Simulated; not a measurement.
Calculated with an electronic-structure code: YbSi$_{2}$Ni$_{2}$, settings compared

The command:

```bash
dft run input.yaml --threads 1 --pin off --max-ram 2560MiB --backend cpu --events-out ev --progress --plain --runs-dir out
```

input.yaml:

```yaml
crystal:
  lattice:
    - [-0.017577, 3.954599, 0.021228]
    - [3.978181, -0.017577, -0.005507]
    - [1.9869, 1.943079, -4.590313]
  atoms:
    - { symbol: Yb, position: [0.015377, 0.036274, 0.004167] }
    - { symbol: Ni, position: [0.75839, 0.23342, 0.498886] }
    - { symbol: Ni, position: [0.239561, 0.733422, 0.531656] }
    - { symbol: Si, position: [0.403518, 0.410684, 0.291621] }
    - { symbol: Si, position: [0.646, 0.632599, 0.728361] }
kpoints:
  mp_grid: { grid: [5, 5, 4], shift: [0.5, 0.5, 0.5] }
magnetization:
  spin_polarized: true
scf:
  occupations: { method: fermi_dirac }
hamiltonian:
  pseudopotentials: { kind: paw }
  xc: pbe
basis:
  ecutwfc: 420
output:
  forces: true
  stress: true
  eigenvalues: true
  write_density: true
  write_potential: true
  elf: true
  volumetric_format: npy
```

Origin of the cell: a cell with some sites substituted, so it need not be a known compound.

The smearing width isn't typed, so it takes its default of 0.1 eV.

Output of this run (shortened):

```
SCF iter   1: F=—  HF=-26755.677042 eV  Δρ=2.28e-1  dr2=1.65e2  dr2_m=0.00e0  M=0.000 μB ∫|m|=0.000 μB  defer=3
SCF iter   2: F=—  HF=-26777.620517 eV  Δρ=1.43e-1  dr2=4.13e1  dr2_m=0.00e0  M=0.000 μB ∫|m|=0.000 μB  defer=7
SCF iter   3: F=—  HF=-26755.997813 eV  Δρ=7.75e-2  dr2=1.27e1  dr2_m=0.00e0  M=0.000 μB ∫|m|=0.000 μB  defer=65
SCF iter   4: F=—  HF=-26750.444037 eV  Δρ=6.87e-2  dr2=8.13e0  dr2_m=0.00e0  M=0.000 μB ∫|m|=0.000 μB  defer=75
SCF iter   5: F=—  HF=-26749.143159 eV  Δρ=2.77e-2  dr2=1.82e0  dr2_m=0.00e0  M=0.000 μB ∫|m|=0.000 μB  defer=63
[… 24 lines left out …]
SCF iter  30: F=—  HF=-26749.008079 eV  Δρ=3.15e-5  dr2=1.96e-6  dr2_m=0.00e0  M=0.000 μB ∫|m|=0.000 μB  defer=48
SCF iter  31: F=—  HF=-26749.008079 eV  Δρ=1.71e-5  dr2=9.26e-7  dr2_m=0.00e0  M=0.000 μB ∫|m|=0.000 μB  defer=48
SCF iter  32: F=—  HF=-26749.008079 eV  Δρ=8.87e-6  dr2=2.63e-7  dr2_m=0.00e0  M=0.000 μB ∫|m|=0.000 μB  defer=48
SCF iter  33: F=—  HF=-26749.008079 eV  Δρ=8.30e-6  dr2=2.10e-7  dr2_m=0.00e0  M=0.000 μB ∫|m|=0.000 μB  defer=48
SCF iter  34: F=-26749.008079 eV  HF=-26749.008079 eV  Δρ=9.48e-7  dr2=2.64e-9  dr2_m=0.00e0  M=0.000 μB ∫|m|=0.000 μB
SCF 1 converged in 34 iterations: F = -26749.008079 eV  dr2 = 2.64e-9
SCF converged after 34 iterations
Magnetization: 0.0000 μB (34.0000 up, 34.0000 down)
Absolute magnetization: 0.0000 μB (∫|ρ↑−ρ↓|)
Spin contamination: 0.0000 ħ² per cell (⟨S²⟩ above its minimum at these occupations)
Per-site moments (μB) at R_I (Å): [(0.0, 1.171201), (0.0, 0.850603), (0.0, 0.862467), (0.0, 0.850603), (0.0, 0.893496)]
Free energy (F): -26749.008079 eV
Harris-Foulkes:  -26749.008079 eV  (|F-HF|=3.86e-9)
Internal energy: -26748.817207 eV  (E = F + TS)
E sigma→0 (E₀):  -26748.912643 eV
Entropy (-TS):   -0.190872 eV (-38.174 meV/atom)
Fermi energy:    14.896180 eV
--- Per-component energies (eV) ---
  E_band       = -524.391211
  E_kinetic    = 1023.577761
  E_local      = -14555.429943  (includes V_loc(G=0)·N_el)
  E_nonlocal   = 1855.020119
  E_hartree    = 6304.063305
  E_xc         = -453.851535
  E_vxc        = -529.598801  (∫ρ·V_xc dr)
  E_paw        = -11630.659492  (= ΣΔE_a)
  E_vpaw       = -926.086864  (= ΣTr[D̂ρ^β])
  E_aug_tail   = 0.001049  (compensation charges beyond the density's cutoff)
  E_ewald      = -9291.538470
  E_smearing   = -0.190872  (= −TS)
  Σ components = -26749.008079   (vs F -26749.008079, Δ=0.00e0)
--- Forces (eV/Å), atoms counted from 1 ---
  atom   1  Yb    -0.569672     0.105283    -0.356325
  atom   2  Ni     0.500207     2.050158    -0.717327
  atom   3  Ni     2.098426     0.078286     0.581348
  atom   4  Si    -2.000475    -2.239686     2.303669
  atom   5  Si    -0.028491     0.005958    -1.811365
  max |Σ_I F_I| component: 5.44e-6 eV/Å
--- Stress (GPa, compression-positive) ---
        9.245818      -1.558420      -0.912282
       -1.558420      14.950231      -3.104117
       -0.912282      -3.104117      10.959282
  P = ⅓ Tr σ = 11.7184 GPa (117.184 kbar)
```

The same input was run again with these changes:

1. `scf.occupations.method` fermi_dirac → methfessel_paxton; `scf.occupations.width` default → 0.2
2. `hamiltonian.dispersion` default → d3bj
3. `hamiltonian.xc` pbe → r2scan; `scf.occupations.method` fermi_dirac → methfessel_paxton; `scf.occupations.width` default → 0.2
4. `scf.initial_density.chi_scale` default → 0.1; `scf.algorithm` default → direct_min

```tsv
run	end	SCF iterations	P (GPa)	max force component (eV/Å)	moment (μB)	ΔE(σ→0) (meV/atom)
base	converged	34	11.72	2.304	0.00	0
1	converged	46	11.56	2.270	0.29	2.48
2	converged	34	6.58	2.314	0.00	–
3	converged	43	8.28	2.215	0.34	–
4	cut by time	9	–	–	–	–
```

Energies are compared only where functional, datasets, charge and starting cell are the same.

Not properties of the system: run 1 (too coarse or loose: `scf.occupations.width` = 0.2), run 3 (too coarse or loose: `scf.occupations.width` = 0.2).

Caveats of the base run: f shells without a U or exact exchange are poorly placed; no moments, though an odd count or open d shells may carry them; no spin-orbit coupling, though heavy elements are present; spin is on but no moment was typed; the k mesh is coarse if the cell is a metal.

Run 1: one start, so the magnetic state may not be the lowest; wide smearing.
Run 3: one start, so the magnetic state may not be the lowest; the cutoff lies below the datasets' advice; wide smearing.

The base run took 74 s of wall time on 1 CPU thread(s) of a shared host, from the program's own first density.
